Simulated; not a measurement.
Input and command of a plane-wave DFT calculation:

```yaml
crystal:
  lattice:
    - [0.0, -6.1926434474, -5.0825334897]
    - [6.1926434474, 0.0, 5.0825334897]
    - [-6.1926434474, 0.0, 5.0825334897]
  atoms:
    - { symbol: Ta, position: [0.3364350939, 0.5830870648, 0.7477997364] }
    - { symbol: Si, position: [0.8423949336, 0.3413207081, 0.0050206301] }
    - { symbol: Ta, position: [0.3386786278, 0.0911435799, 0.2501190011] }
    - { symbol: Si, position: [0.8360852888, 0.8332351229, 0.4966738871] }
    - { symbol: Ta, position: [0.1607194365, 0.2479365049, 0.9153263543] }
    - { symbol: Ta, position: [0.6681499621, 0.0051037065, 0.1665826586] }
    - { symbol: Ta, position: [0.1665862369, 0.7543488848, 0.4195652719] }
    - { symbol: Ta, position: [0.663018897, 0.5023811515, 0.6683101851] }
    - { symbol: Ta, position: [0.1663015488, 0.1669703424, 0.5052153002] }
    - { symbol: Ta, position: [0.663497426, 0.9138725288, 0.7489834548] }
    - { symbol: Si, position: [0.16201339, 0.6603061936, 0.9993864682] }
    - { symbol: Ta, position: [0.6659506401, 0.4175040672, 0.2528076531] }
    - { symbol: Ta, position: [0.3319866163, 0.4937195087, 0.3298410936] }
    - { symbol: Ta, position: [0.8395815366, 0.2538494606, 0.5920815819] }
    - { symbol: Ta, position: [0.3379696558, 0.002177895, 0.8369979471] }
    - { symbol: Ta, position: [0.8357821696, 0.7486856777, 0.0858780444] }
    - { symbol: Ta, position: [0.9998846585, 0.1218977768, 0.1260170745] }
    - { symbol: Si, position: [0.4973350061, 0.866824764, 0.3720433708] }
    - { symbol: Ta, position: [0.0009485998, 0.622473133, 0.6281513366] }
    - { symbol: Si, position: [0.5054866779, 0.3750686245, 0.8798462276] }
    - { symbol: Ta, position: [0.0006956544, 0.3833426633, 0.3801710821] }
    - { symbol: Si, position: [0.502479976, 0.1250622312, 0.6253595496] }
    - { symbol: Si, position: [0.9977637195, 0.8758241997, 0.875696402] }
    - { symbol: Si, position: [0.5007491162, 0.6230313705, 0.1239206772] }
  symmetry: { detect: false }
basis:
  ecutwfc: 420
kpoints:
  mp_grid: { grid: [2, 2, 2], shift: [0.5, 0.5, 0.5] }
hamiltonian:
  xc: pbe
scf:
  occupations: { method: gaussian, width: 0.1 }
  lower_state_search: "off"
output:
  forces: true
  stress: true
  eigenvalues: true
relax:
  adjacent_minimum: "off"
  f_tol: 0.04
  max_steps: 50
  cell: { stress_tol: 0.3 }
```

```bash
dft run input.yaml --threads 4 --pin off --max-ram 9216MiB --backend cpu --events-out ev --progress --plain --runs-dir out
```

Processor: Intel(R) Xeon(R) Platinum 8488C (Sapphire Rapids), 4 threads, on a host shared with other jobs.

How long does it run, and how much memory does it take?

About 6.2 min on 4 threads of Intel(R) Xeon(R) Platinum 8488C (Sapphire Rapids), with other jobs on the host, peak memory 1.4 GiB. It solves 144 bands at 4 k points (the mesh reduced by symmetry) with about 8031 plane waves (on the last cell), in 230 SCF iterations over 32 ionic steps.
